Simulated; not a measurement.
Level of theory: DFT PBE, scalar-relativistic, plane waves, PAW. All cells share a 420 eV cutoff and Γ-centred k meshes spaced at most about 0.3 Å⁻¹ (2π included). No spin polarisation.

Each guess is relaxed in cell and atoms at zero pressure, on a coarse mesh first where it starts far from rest and then on a converged one. The steps can't lower the symmetry of the start, but it can rise. Energies are static (0 K, no zero-point motion).

Two unrelaxed guesses for ScGa₂N₃:

A.

```cif
data_structure
_symmetry_space_group_name_H-M 'I-4m2'
_symmetry_Int_Tables_number 119
_cell_length_a 3.4407
_cell_length_b 3.4407
_cell_length_c 14.5976
_cell_angle_alpha 90.000
_cell_angle_beta 90.000
_cell_angle_gamma 90.000
_cell_volume 172.81
loop_
_atom_site_label
_atom_site_type_symbol
_atom_site_symmetry_multiplicity
_atom_site_Wyckoff_symbol
_atom_site_fract_x
_atom_site_fract_y
_atom_site_fract_z
_atom_site_occupancy
Sc1 Sc 2 b 0.50000 0.50000 0.00000 1
Ga1 Ga 4 e 0.50000 0.50000 0.33333 1
N1 N 4 f 0.50000 0.00000 0.41667 1
N2 N 2 c 0.00000 0.50000 0.25000 1
```

B.

```cif
data_structure
_symmetry_space_group_name_H-M 'P-3m1'
_symmetry_Int_Tables_number 164
_cell_length_a 3.4407
_cell_length_b 3.4407
_cell_length_c 8.4280
_cell_angle_alpha 90.000
_cell_angle_beta 90.000
_cell_angle_gamma 120.000
_cell_volume 86.41
loop_
_atom_site_label
_atom_site_type_symbol
_atom_site_symmetry_multiplicity
_atom_site_Wyckoff_symbol
_atom_site_fract_x
_atom_site_fract_y
_atom_site_fract_z
_atom_site_occupancy
Sc1 Sc 1 b 0.00000 0.00000 0.50000 1
Ga1 Ga 2 d 0.66667 0.33333 0.83333 1
N1 N 2 d 0.33333 0.66667 0.66667 1
N2 N 1 a 0.00000 0.00000 0.00000 1
```

Question: Where do they end, and which end is lower?

Answer: A ends lower, by 178 meV/atom. A: I-4m2 at 14.4 Å³/atom → I-4m2 at 12.7 Å³/atom; B: P-3m1 at 14.4 Å³/atom → P-3m1 at 10.3 Å³/atom. Counting N atoms around Ga and Sc (those within 1.25 times the shortest such distance or 1.15 times the sum of covalent radii), the end of A has Sc 4, Ga 4 and the end of B has Sc 6, Ga 6. End of A. Conventional cell: a = 3.300 Å, c = 13.992 Å. Around Sc lie 4 N at 2.08 Å; around Ga lie 4 N at 1.99 Å; N on a site of symmetry 2mm is surrounded by 2 Ga at 1.99 Å and 2 Sc at 2.08 Å; 1 more site not described. End of B. Conventional cell: a = 3.098 Å, c = 7.453 Å. Sc has 6 N at 2.21 Å, 6 Ga at 3.07 Å and 6 Sc at 3.10 Å; Ga has 6 N at 2.15–2.17 Å, 9 Ga at 3.04–3.10 Å and 3 Sc at 3.07 Å; around N on a site of symmetry 3m lie 3 Ga at 2.15 Å and 3 Sc at 2.21 Å; 1 more site not described.

Shaken at random and relaxed again, the end of A came back. Shaken at random and relaxed again, the end of B came back.
